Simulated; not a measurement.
Theory: DFT PBE, scalar-relativistic, plane waves, PAW. Settings: cutoff 420 eV, Γ-centred meshes spaced at most about 0.3 Å⁻¹, and about 0.25 Å⁻¹ or finer for metals (2π included), Gaussian smearing. No spin polarisation.

Each guess is relaxed in cell and atoms at zero pressure, on a coarse mesh first where it starts far from rest and then on a converged one. The steps can't lower the symmetry of the start, but it can rise. Energies are static (0 K, no zero-point motion).

Two unrelaxed guesses for La2AlN2:

A.

```
CELL_PARAMETERS angstrom
3.90188 0.00000 0.00000
-1.95094 3.37913 0.00000
0.00000 0.00000 6.88968
ATOMIC_POSITIONS crystal
La 0.33333 0.66667 0.21076
La 0.66667 0.33333 0.78924
Al 0.00000 0.00000 0.50000
N 0.33333 0.66667 0.87513
N 0.66667 0.33333 0.12487
```

B.

```
CELL_PARAMETERS angstrom
4.04542 -4.10021 0.00000
4.04542 4.10021 0.00000
0.00000 0.00000 3.91709
ATOMIC_POSITIONS crystal
La 0.22600 0.22600 0.50000
La 0.77400 0.77400 0.50000
Al 0.00000 0.00000 0.00000
N 0.75000 0.25000 0.00000
N 0.25000 0.75000 0.00000
```

**Question.** Where do they end, and which end is lower?

**Answer.** A ends lower, by 180 meV/atom. A: P-3m1 at 18.2 Å³/atom → P-3m1 at 25.0 Å³/atom; B: Cmmm at 26.0 Å³/atom → Cmmm at 22.9 Å³/atom. Counting N atoms around Al and La (those within 1.25 times the shortest such distance or 1.15 times the sum of covalent radii, 1.27 where that leaves under three; the shortest distance is added where it exceeds 1.18 times the sum of covalent radii), the end of A has La 4, Al 6 from 4.1 Å and the end of B has La 4, Al 2. End of A. Conventional cell: a = 4.062 Å, c = 8.757 Å. La is surrounded by 4 N at 2.38–2.43 Å, 3 La at 3.68 Å and 3 Al at 3.78 Å; Al has 6 La at 3.78 Å, 6 Al at 4.06 Å and 6 N at 4.10 Å; around N lie 4 La at 2.38–2.43 Å, 3 N at 3.11 Å, 6 N at 4.06 Å and 3 Al at 4.10 Å. End of B. Conventional cell: a = 6.072 Å, b = 11.374 Å, c = 3.321 Å. La has 4 N at 2.55 Å; Al has 2 N at 1.80 Å; around N lie 1 Al at 1.80 Å, 1 N at 2.47 Å and 4 La at 2.55 Å.

Ends held by symmetry can be saddle points. Neither end is the lowest form computed: that has space group I4/mmm (No. 139) and lies 0.47 eV/atom below the better end. In P-3m1, Cmmm an odd number of electrons in the primitive cell allows no gap without spin; a larger cell or a magnetic state could open one. Some structure types and database cells were kept out of the candidates from the start, so a known form may be missing.
